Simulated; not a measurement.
# Al started in the widest void in diamond Si, 65 atoms, charge +3

Method: DFT, PBEsol, PAW, plane waves.

Command:

```sh
dft run in.yaml --threads 8 --pin off --max-ram 118750MiB --runs-dir r --events-out ev --progress --plain --backend cuda --devices 0, --max-vram 170GiB
```

The input less its lattice and atoms (starting moments on atoms near the defect: 2 μB in all):

```yaml
crystal:
  symmetry: { detect: false }
kpoints:
  mp_grid: { grid: [1, 1, 1], shift: [0.25, 0.25, 0.25] }
hamiltonian:
  xc: pbesol
total_charge: 3
magnetization:
  spin_polarized: true
scf:
  occupations: { method: fermi_dirac, width: 0.01 }
relax:
  f_tol: 0.03
  max_steps: 80
  escape_saddle: false
  adjacent_minimum: "off"
output:
  forces: true
  eigenvalues: true
  populations: true
  charged_corrections: { epsilon: 11.7 }
```

Start:

```xyz
65
Lattice="10.8656 0.0000 0.0000 0.0000 10.8656 0.0000 0.0000 0.0000 10.8656" Properties=species:S:1:pos:R:3 pbc="T T T"
Si   10.8318   10.8561    0.0131
Si   10.8587   10.8332    5.4522
Si    0.0262    5.4164   10.8588
Si    0.0253    5.4351    5.4429
Si    5.4247   10.8502    0.0182
Si    5.4447    0.0187    5.4345
Si    5.3921    5.4007    0.0280
Si    5.4638    5.4764    5.4129
Si    1.3727    1.3538    1.3452
Si    1.3628    1.3803    6.7873
Si    1.3496    6.8048    1.3483
Si    1.3960    6.7754    6.7634
Si    6.7767    1.3244    1.3741
Si    6.7796    1.3539    6.7970
Si    6.8094    6.7870    1.3759
Si    6.7938    6.8250    6.7673
Si    2.7129    2.7331   10.8457
Si    2.7276    2.7140    5.4886
Si    2.7368    8.1481    0.0217
Si    2.7061    8.1793    5.4611
Si    8.1626    2.7388    0.0090
Si    8.1314    2.7252    5.4476
Si    8.1197    8.1630   10.8403
Si    8.1683    8.1680    5.4388
Si    4.0573    4.0959    1.3504
Si    4.1079    4.0572    6.7913
Si    4.0700    9.5173    1.3554
Si    4.0625    9.5353    6.8078
Si    9.5285    4.0698    1.3652
Si    9.5164    4.0970    6.8051
Si    9.5176    9.5123    1.3357
Si    9.5236    9.5095    6.7725
Si    2.7105   10.8386    2.7233
Si    2.7159    0.0026    8.1491
Si    2.7197    5.4099    2.6908
Si    2.7330    5.4319    8.1157
Si    8.1477   10.8590    2.7154
Si    8.1430   10.8598    8.1197
Si    8.1400    5.4513    2.7271
Si    8.1631    5.4011    8.1315
Si    4.0907    1.3394    4.0831
Si    4.1313    1.3853    9.5285
Si    4.0869    6.8363    4.0686
Si    4.0552    6.7783    9.5051
Si    9.4988    1.3775    4.0834
Si    9.5156    1.3702    9.5130
Si    9.5357    6.8376    4.0916
Si    9.4989    6.8047    9.5184
Si    0.0391    2.6922    2.6993
Si    0.0309    2.7148    8.1360
Si   10.8647    8.1408    2.6924
Si    0.0077    8.1567    8.1355
Si    5.4333    2.7103    2.6904
Si    5.4095    2.7628    8.1249
Si    5.4338    8.1333    2.7139
Si    5.4083    8.1503    8.1485
Si    1.3467    4.0847    4.0659
Si    1.3449    4.0359    9.4896
Si    1.3774    9.5088    4.0978
Si    1.3566    9.5313    9.5446
Si    6.7614    4.0516    4.0609
Si    6.7884    4.0715    9.5014
Si    6.7878    9.4973    4.0623
Si    6.7740    9.5321    9.5141
Al    4.0684    4.0548    4.0822
```

Steps:

```json
{"step": "start", "energy less the first (eV)": "0.000", "largest force component (eV/Å)": "1.473"}
{"step": "1", "energy less the first (eV)": "-0.899", "largest force component (eV/Å)": "0.415"}
{"step": "2", "energy less the first (eV)": "-0.946", "largest force component (eV/Å)": "0.118"}
{"step": "3", "energy less the first (eV)": "-0.954", "largest force component (eV/Å)": "0.055"}
{"step": "4", "energy less the first (eV)": "-0.959", "largest force component (eV/Å)": "0.014"}
```

A structure on the way, about -0.90 eV from the start:

```xyz
65
Lattice="10.8656 0.0000 0.0000 0.0000 10.8656 0.0000 0.0000 0.0000 10.8656" Properties=species:S:1:pos:R:3 pbc="T T T"
Si   10.8422   10.8496   10.8534
Si   10.8395   10.8429    5.4166
Si   10.8500    5.4194   10.8400
Si    0.0108    5.4583    5.4488
Si    5.4188   10.8541   10.8428
Si    5.4559    0.0123    5.4496
Si    5.4476    5.4474    0.0062
Si    5.5134    5.5082    5.4837
Si    1.3416    1.3362    1.3394
Si    1.2983    1.3054    6.8484
Si    1.2976    6.8429    1.2945
Si    1.3632    6.8018    6.7964
Si    6.8444    1.2944    1.3021
Si    6.8113    1.3507    6.8011
Si    6.8162    6.8034    1.3532
Si    6.8721    6.8614    6.8614
Si    2.6848    2.6940   10.8525
Si    2.6699    2.6649    5.5237
Si    2.7212    8.1650   10.8515
Si    2.6983    8.1624    5.4522
Si    8.1659    2.7265   10.8494
Si    8.1553    2.7077    5.4520
Si    8.1505    8.1540   10.8548
Si    8.1817    8.1819    5.4308
Si    4.0645    4.0877    1.3161
Si    4.0877    4.0739    6.8381
Si    4.0787    9.5062    1.3524
Si    4.0723    9.5200    6.7953
Si    9.5124    4.0742    1.3573
Si    9.5157    4.0921    6.7956
Si    9.5081    9.5109    1.3369
Si    9.5215    9.5184    6.8133
Si    2.6917   10.8512    2.6909
Si    2.7208   10.8504    8.1676
Si    2.6711    5.4742    2.6532
Si    2.7035    5.4583    8.1521
Si    8.1617   10.8475    2.7211
Si    8.1530    0.0001    8.1517
Si    8.1644    5.4601    2.6955
Si    8.1817    5.4171    8.1749
Si    4.0736    1.3275    4.0733
Si    4.0832    1.3761    9.5041
Si    4.0912    6.8375    4.0747
Si    4.0746    6.7904    9.5141
Si    9.4979    1.3657    4.0746
Si    9.5044    1.3473    9.5103
Si    9.5158    6.8037    4.0852
Si    9.5119    6.8211    9.5099
Si    0.0012    2.6821    2.6876
Si   10.8506    2.7198    8.1634
Si   10.8419    8.1547    2.7089
Si    0.0030    8.1524    8.1519
Si    5.4886    2.6732    2.6515
Si    5.4565    2.7101    8.1459
Si    5.4606    8.1501    2.6980
Si    5.4188    8.1709    8.1718
Si    1.3252    4.0715    4.0666
Si    1.3519    4.0663    9.4943
Si    1.3612    9.5035    4.0753
Si    1.3425    9.5131    9.5128
Si    6.8230    4.0771    4.0602
Si    6.7954    4.0770    9.5096
Si    6.7935    9.5104    4.0786
Si    6.8129    9.5161    9.5150
Al    4.0689    4.0627    4.0876
```

End:

```
Si Al
1.0
    10.86558    0.00000    0.00000
     0.00000   10.86558    0.00000
     0.00000    0.00000   10.86558
Si Al
64 1
Direct
  0.99882 0.99882 0.99842
  0.99843 0.99843 0.49719
  0.99849 0.49746 0.99809
  0.00078 0.50168 0.50128
  0.49745 0.99845 0.99809
  0.50175 0.00071 0.50124
  0.50177 0.50173 0.00017
  0.50881 0.50880 0.50832
  0.12338 0.12344 0.12316
  0.11826 0.11832 0.63045
  0.11827 0.63041 0.11834
  0.12473 0.62624 0.62598
  0.63029 0.11835 0.11831
  0.62616 0.12483 0.62592
  0.62618 0.62621 0.12454
  0.63446 0.63451 0.63446
  0.24753 0.24745 0.99890
  0.24381 0.24371 0.50602
  0.25066 0.75078 0.99853
  0.24889 0.75052 0.50188
  0.75086 0.25062 0.99853
  0.75063 0.24882 0.50182
  0.75050 0.75046 0.00004
  0.75271 0.75267 0.49853
  0.37453 0.37451 0.12110
  0.37570 0.37566 0.62851
  0.37496 0.87441 0.12552
  0.37574 0.87589 0.62428
  0.87437 0.37503 0.12551
  0.87593 0.37568 0.62428
  0.87523 0.87514 0.12450
  0.87613 0.87616 0.62653
  0.24751 0.99916 0.24718
  0.25072 0.99850 0.75072
  0.24421 0.50595 0.24355
  0.24891 0.50214 0.75025
  0.75103 0.99857 0.25036
  0.75050 0.00034 0.75018
  0.75065 0.50214 0.24859
  0.75289 0.49856 0.75242
  0.37431 0.12164 0.37419
  0.37493 0.12585 0.87407
  0.37576 0.62888 0.37535
  0.37567 0.62476 0.87547
  0.87440 0.12585 0.37464
  0.87504 0.12495 0.87491
  0.87580 0.62474 0.37546
  0.87610 0.62682 0.87583
  0.99911 0.24755 0.24716
  0.99859 0.25081 0.75082
  0.99861 0.75108 0.25056
  0.00023 0.75056 0.75028
  0.50602 0.24429 0.24373
  0.50209 0.24892 0.75032
  0.50212 0.75069 0.24856
  0.49861 0.75295 0.75253
  0.12169 0.37424 0.37416
  0.12599 0.37498 0.87412
  0.12600 0.87443 0.37478
  0.12496 0.87502 0.87497
  0.62894 0.37577 0.37547
  0.62482 0.37562 0.87550
  0.62483 0.87576 0.37541
  0.62694 0.87616 0.87588
  0.37630 0.37644 0.37655
```

Self-consistency was reached.

Time: 3.5 s of wall time on one NVIDIA GB200 with 8 processor threads, on a host shared with other runs; peak host memory 1.8 GiB.

Question: How much energy did the relaxation gain, and which atom moved most?

Answer: 0.96 eV in 4 steps, from a start with small random displacements (neighbours that lie too close to an added atom are first pushed off); atom 16 (Si) moved 0.18 Å, the median atom 0.04 Å (drift of the whole cell removed).

The moment started at 2 μB and ended at 0.0 μB; no other spin state is shown. The program warned that the state may not be the lowest. The one k point has no symmetry partners, which can distort the end along one axis.
